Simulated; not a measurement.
**Relaxing manganese (dhcp)**

The calculation used an electronic-structure code, DFT, BLYP, plane waves (420 eV) with PAW, scalar-relativistic. The PAW files were generated under PBE, with cores re-solved for the functional.

k-point mesh 14×14×4, Fermi-Dirac smearing 0.1 eV, no spin polarisation. Cell and atoms relax.

Starting structure:

```yaml
crystal:
  lattice:
    - [2.5517868831, 0.0, 0.0]
    - [-1.2758934415, 2.2099122658, 0.0]
    - [0.0, 0.0, 8.3341359602]
  atoms:
    - { symbol: Mn, position: [0.0, 0.0, 0.0] }
    - { symbol: Mn, position: [0.0, 0.0, 0.5] }
    - { symbol: Mn, position: [0.3333333333, 0.6666666667, 0.25] }
    - { symbol: Mn, position: [0.6666666667, 0.3333333333, 0.75] }
hamiltonian:
  xc: blyp
  pseudopotentials:
    kind: paw
    paw:
      Mn: "pseudopotentials/Mn.paw"
basis:
  ecutwfc: 420
  fft_grid_basis: typed
kpoints:
  mp_grid: { grid: [14, 14, 4], shift: [0, 0, 0] }
magnetization:
  spin_polarized: false
scf:
  occupations: { method: fermi_dirac, width: 0.1 }
relax:
  max_steps: 60
  f_tol: 0.01
  cell: {}
output:
  write_density: true
  write_potential: true
  elf: true
  volumetric_format: npy
```

Task: The pressure at the start is -12.3 GPa. By how much does the volume change?

Result: From 11.75 to 11.11 Å³ per atom, -5.4 %. The final cell has a = 2.517 Å, c = 8.103 Å (c/a = 3.219).

Task: How much energy does the relaxation gain?

Result: 27.0 meV per atom.

Path of the relaxation (the plane waves are chosen anew near the end, which can shift the energy a little):

| step | E − E(final) (meV/atom) | V (Å³/atom) | P (GPa) | max force (eV/Å) |
| --- | --- | --- | --- | --- |
| 0 | 27.03 | 11.750 | -12.31 | 0.000 |
| 1 | 1.62 | 11.256 | -3.07 | 0.000 |
| 2 | -0.11 | 11.096 | 0.43 | 0.000 |
| 3 | -0.13 | 11.114 | 0.03 | 0.000 |
| 4 | -0.13 | 11.115 | 0.00 | 0.000 |
| 5 | 0.00 | 11.115 | -0.03 | 0.000 |

Spin polarisation is off here; a magnetic state may lie lower.

Timing: the BLYP relaxation behind this (4 atoms in its input) took 23 s on 2 threads (processor not recorded). The program was a development build.
